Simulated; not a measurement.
The elements of this relaxed trial crystal are hidden behind letters.

```
lattice vectors (Å)
   3.0461   -4.3099    0.0000
   3.0461    4.3099    0.0000
   0.0000    0.0000    3.0540
fractional positions
X 0.5000 0.5000 0.0000
Z 0.0000 0.0000 0.0000
Z 0.0000 0.5000 0.5000
Z 0.5000 0.0000 0.5000
Q 0.7480 0.2520 0.0000
Q 0.7450 0.7450 0.5000
Q 0.2550 0.2550 0.5000
Q 0.2520 0.7480 0.0000
```

Theory: DFT PBE, scalar-relativistic, plane waves, PAW. The final run on the 8-atom cell used 420 eV, a Γ-centred 6×6×10 mesh, 0.02 eV smearing and no spin polarisation.

- Space group: Cmmm (No. 65)
- Conventional cell: a = 6.092 Å, b = 8.620 Å, c = 3.054 Å
- Volume per atom: 10.02 Å³
- Density: 5.89 g/cm³
- Energy over the elements: −1.627 eV/atom
- Gap on the 6×6×10 mesh of the 8-atom cell: 1.19 eV

Energies are uncorrected and count from the elements' standard states at the same level.

Question: X is an s-block element of period 3, Z is a d-block element of period 4 and Q is a p-block element of period 2. Which elements are they?

Answer: X = Mg, Z = Zn, Q = O, so the formula is MgZn3O4. Density times volume gives a mean mass of 5.89 × 10.02/1.6605 = 35.5 u per atom, and this set has 35.6 u. Among the elements that the hints allow, noble gases aside, only these give it. Mg has 6 O at 2.14 Å; Zn on a site of symmetry mmm is surrounded by 6 O at 2.17–2.18 Å; O on a site of symmetry m2m is surrounded by 1 Mg at 2.14 Å and 5 Zn at 2.16–2.17 Å; 2 more sites not described.

Kohn–Sham gaps at this level usually fall short of measured ones. Symmetry constrained the relaxation, so the result can be a saddle point. Another cell of MgZn3O4 relaxed alike, in P-43m, lies 90 meV/atom lower, so this cell isn't the stable form at this level.

Wall-clock times with 8 atoms in the input, where recorded: PBE single point, 15 s; PBE cell relaxation (3 runs), 69 s to 1.9 min each. They ran on one thread of Intel Xeon at 2.5 GHz (Skylake/Cascade Lake). Launch command: `dft run input.yaml --threads 1 --pin off --max-ram 2560MiB --backend cpu --events-out ev --progress --plain --runs-dir out`. The times give a sense of scale, and aren't a controlled comparison. The hosts were shared, so the times are rough. The program was a development build.
